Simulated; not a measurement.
## Forms of Sn₂Ge₃: one energy to predict

Computed with an electronic-structure code, DFT PBE, scalar-relativistic, plane waves, PAW. All cells share a 420 eV cutoff and Γ-centred k meshes spaced at most about 0.3 Å⁻¹ (about 0.25 or finer for metals, 2π included). No spin polarisation.

All energies are static (0 K, no zero-point motion). Rows are sorted by volume; energies count from the lowest form computed. Coordination counts Ge atoms around Sn (those within 1.25 times the shortest such distance or 1.15 times the sum of covalent radii; a plus sign parts nearer from farther groups; the shortest distance is added where it is long for a bond). The table shows 7 of 16 forms computed.

```tsv
row	form	source	atoms	coordination	V (Å³/atom)	gap on mesh (eV)	ΔE (meV/atom)
1	Fmmm	invented	5	Sn 4 from 3.2 Å	22.9	0	70
2	R-3m	invented	5	Sn 3 from 3.2 Å	23.2	0	?
3	P-3m1	invented	5	Sn 3	23.6	0	34
4	tetradymite type, R-3m	invented	5	Sn 6	23.7	0	0
5	P4/mmm	invented	5	Sn 4 from 3.1 Å	25.0	0	238
6	P4mm	invented	5	Sn 1+2	25.7	0	87
7	P6/mmm	invented	10	Sn 6 from 3.1 Å	34.9	0	247
```

The cell of row 2:

```
Sn Ge
1.0
     1.65083    0.95311   12.29345
    -1.65083    0.95311   12.29345
     0.00000   -1.90622   12.29345
Sn Ge
2 3
Direct
  0.29322 0.29322 0.29322
  0.70678 0.70678 0.70678
  0.89167 0.89167 0.89167
  0.50000 0.50000 0.50000
  0.10833 0.10833 0.10833
```

**Question.** How far above the lowest form does the open row lie?

**Answer.** 94 meV/atom, which puts it above row 6 and below row 5. Counting Ge atoms around Sn, row 2 has Sn 3 from 3.2 Å and the lowest form (row 4) has Sn 6.

An observed structure of this formula, if there is one, may be missing.

The k mesh leaves some 4 meV/atom of noise in the energy of each metallic cell. Cells relaxed within their symmetry can be saddle points. Some types were kept out of the candidates beforehand, so the set may lack a known form.
